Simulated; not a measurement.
## Band table of PW (CsCl type)

```yaml
crystal:
  lattice:
    - [2.22063, 0.00000, 0.00000]
    - [0.00000, 2.22063, 0.00000]
    - [0.00000, 0.00000, 2.22063]
  atoms:
    - { symbol: W, position: [0.00000, 0.00000, 0.00000] }
    - { symbol: P, position: [0.50000, 0.50000, 0.50000] }
```

The cell comes from a relaxation on PAW files under the same functional, begun from a prototype that needn't be the stable phase.

Level of theory: DFT with PBE, scalar-relativistic, in the program; a Γ-centred 13×13×13 k mesh, Fermi–Dirac smearing of 0.1 eV, no spin polarisation. PAW: frozen-core files, cutoff 420 eV.

This run: volume at 0.4 of the series' base cell.

Spin–orbit coupling is left out, which matters for the heavy atoms. The structure type is held throughout; the real material can change phase at far lower pressure. At this compression frozen-core PAW has no all-electron check here.

Path points, in fractions of the reciprocal vectors: Γ (0.000, 0.000, 0.000), X (0.000, 0.500, 0.000), M (0.500, 0.500, 0.000), R (0.500, 0.500, 0.500). The distance column jumps between branches of the path. Levels in eV from the Fermi level; bands 5 to 12, counted from the lowest band of the run. The gap is zero, the pressure 1568 GPa.

```
# k(1/Å) point b5 b6 b7 b8 b9 b10 b11 b12
0.000 Γ -22.88 -15.09 -15.09 2.30 2.30 2.30 3.92 3.92
0.177 - -22.58 -14.98 -14.73 0.82 0.82 2.39 3.55 5.26
0.354 - -21.82 -14.67 -13.72 -1.23 -1.23 2.66 2.70 6.93
0.531 - -20.86 -14.16 -12.26 -3.20 -3.20 1.90 3.09 6.64
0.707 - -19.85 -13.49 -10.88 -4.95 -4.95 1.79 3.65 4.11
0.884 - -18.86 -12.69 -10.18 -6.41 -6.41 1.83 2.94 4.29
1.061 - -17.92 -11.86 -10.28 -7.49 -7.49 -0.07 4.91 5.41
1.238 - -17.19 -11.17 -10.71 -8.16 -8.16 -1.40 5.39 8.65
1.415 X -16.89 -10.93 -10.89 -8.39 -8.39 -1.90 5.58 11.07
1.592 - -16.55 -12.07 -10.59 -8.32 -7.94 -0.96 4.38 10.27
1.768 - -15.70 -14.16 -9.66 -8.11 -7.41 1.33 2.15 8.83
1.945 - -16.32 -14.63 -8.17 -7.77 -6.99 -0.07 4.22 7.36
2.122 - -18.30 -13.55 -7.33 -6.59 -6.45 -2.05 6.42 7.16
2.299 - -19.97 -12.50 -6.84 -6.21 -5.22 -3.67 6.65 7.67
2.476 - -21.24 -11.50 -6.36 -5.89 -4.97 -4.87 6.28 8.41
2.653 - -22.03 -10.68 -6.00 -5.66 -5.61 -5.33 5.38 10.90
2.829 M -22.30 -10.33 -5.86 -5.86 -5.58 -5.58 5.05 11.06
3.080 - -21.76 -11.01 -5.85 -5.65 -5.64 -5.20 5.70 10.26
3.330 - -20.24 -12.48 -5.94 -5.72 -5.03 -4.72 7.22 7.49
3.580 - -18.11 -14.03 -6.78 -5.34 -5.18 -4.02 4.72 5.03
3.830 - -17.35 -13.97 -8.47 -6.71 -4.57 -2.69 3.41 4.73
4.080 - -18.90 -12.95 -10.73 -6.83 -3.37 -1.12 3.17 5.75
4.330 - -20.75 -13.82 -12.93 -3.94 -1.71 0.48 3.45 6.63
4.580 - -22.28 -14.75 -14.51 -0.28 0.38 1.78 3.79 5.60
4.830 Γ -22.88 -15.09 -15.09 2.30 2.30 2.30 3.92 3.92
5.136 - -21.97 -14.41 -14.41 -0.91 0.31 0.31 5.13 5.13
5.443 - -19.68 -12.63 -12.63 -4.47 -3.04 -3.04 6.81 6.81
5.749 - -17.17 -11.01 -11.01 -6.83 -5.56 -5.56 8.81 8.81
6.055 - -16.45 -12.55 -12.55 -6.11 -3.97 -3.97 6.74 11.18
6.362 - -17.51 -15.22 -15.22 -2.58 -0.30 -0.30 1.79 13.65
6.668 - -18.59 -17.41 -17.41 -3.22 3.25 3.77 3.77 15.42
6.974 - -19.14 -18.79 -18.79 -5.95 7.79 7.79 8.07 15.02
7.281 R -19.26 -19.26 -19.26 -6.97 10.59 10.59 10.59 13.20
7.531 - -19.28 -19.05 -18.75 -6.28 7.98 8.19 9.90 13.76
7.781 - -19.21 -18.41 -17.26 -4.39 3.96 4.28 8.13 13.70
8.031 - -18.82 -17.35 -15.00 -1.65 -0.41 0.57 5.78 13.09
8.281 - -17.95 -15.89 -12.65 -3.86 -2.96 0.94 3.88 11.78
8.531 - -16.59 -14.04 -12.38 -6.10 -4.06 -0.68 6.44 7.30
8.781 - -14.76 -14.39 -11.89 -8.63 -3.60 -0.79 3.19 10.45
9.031 - -16.20 -12.59 -10.30 -9.65 -6.49 -0.24 3.25 10.72
9.281 X -16.89 -10.93 -10.89 -8.39 -8.39 -1.90 5.58 11.07
11.282 R -19.26 -19.26 -19.26 -6.97 10.59 10.59 10.59 13.20
11.459 - -19.43 -19.00 -19.00 -6.62 8.30 10.23 10.23 13.15
11.636 - -19.86 -18.24 -18.24 -5.65 4.72 9.19 9.19 13.02
11.813 - -20.43 -17.00 -17.00 -4.18 1.01 7.54 7.54 12.83
11.989 - -21.03 -15.35 -15.35 -2.51 -2.35 5.37 5.37 12.61
12.166 - -21.55 -13.34 -13.34 -5.63 -0.28 2.81 2.81 12.40
12.343 - -21.96 -11.03 -11.03 -8.12 0.02 0.02 1.92 12.23
12.520 - -22.22 -9.76 -8.47 -8.47 -2.86 -2.86 3.99 12.11
12.697 M -22.30 -10.33 -5.86 -5.86 -5.58 -5.58 5.05 11.06
```

The run behind this (2 atoms in its input) needed 2.5 s (wall time) on one thread of Arm Neoverse V1, with a peak memory of 0.27 GiB. The command was `dft run input.yaml --threads 1 --pin off --max-ram 2048MiB --backend cpu --events-out ev --progress --plain --runs-dir out`. The host was shared, and the program was a development build.
